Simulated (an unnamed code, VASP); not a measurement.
# MoP in VASP and in the unnamed code

```
CELL_PARAMETERS angstrom
3.58781 0.00000 0.00000
0.00000 3.58781 0.00000
0.00000 0.00000 2.59123
ATOMIC_POSITIONS crystal
Mo 0.50000 0.50000 0.50000
P 0.00000 0.00000 0.50000
```

Change from the starting cell: volume scaled by 1.06.

Alike in both runs: task single point; functional PBE; k mesh 8 × 8 × 10; occupations fermi-dirac, width 0.05 eV; no spin polarisation.

|  | VASP | unnamed code |
| --- | --- | --- |
| version | VASP 6.6.1 | unnamed code |
| potentials or method | VASP PAW PBE potentials, release 64 (Mo_sv, P) | unnamed-code PAW |
| plane-wave cutoff (eV) | 520 | 420 |
| valence electrons in the cell | 19 | 19 |

The unnamed code gave:

```
gap on the k mesh at the Fermi level (eV)       : none
pressure (GPa)                                  : -8.9
largest component of the traceless stress (GPa) : 0.75
```

Q: What did VASP give for the same quantities?

A: gap on the k mesh at the Fermi level (eV): none; pressure (GPa): -8.8; largest component of the traceless stress (GPa): 0.76.

A gap of «none» marks a metal or a gap that the smearing closes. The functional is the same, so the differences come from potentials, cutoffs and numerics.

Cost of the runs:

|  | VASP | unnamed code |
| --- | --- | --- |
| wall time | not given | 2.1 s |
| run on | 1 core | 1 thread |
| processor | Intel Xeon 6975P-C (Granite Rapids) | Intel Xeon at 2.3 GHz |
| launch command | `mpirun -np 1 vasp_std > vasp.out` | `dft run input.yaml --threads 1 --pin off --max-ram 3584MiB --backend cpu --events-out ev --progress --plain --runs-dir out` |

Each run was timed once on a shared host, so it is rough. A run may also have computed things that aren't shown. The unnamed code was a development build.
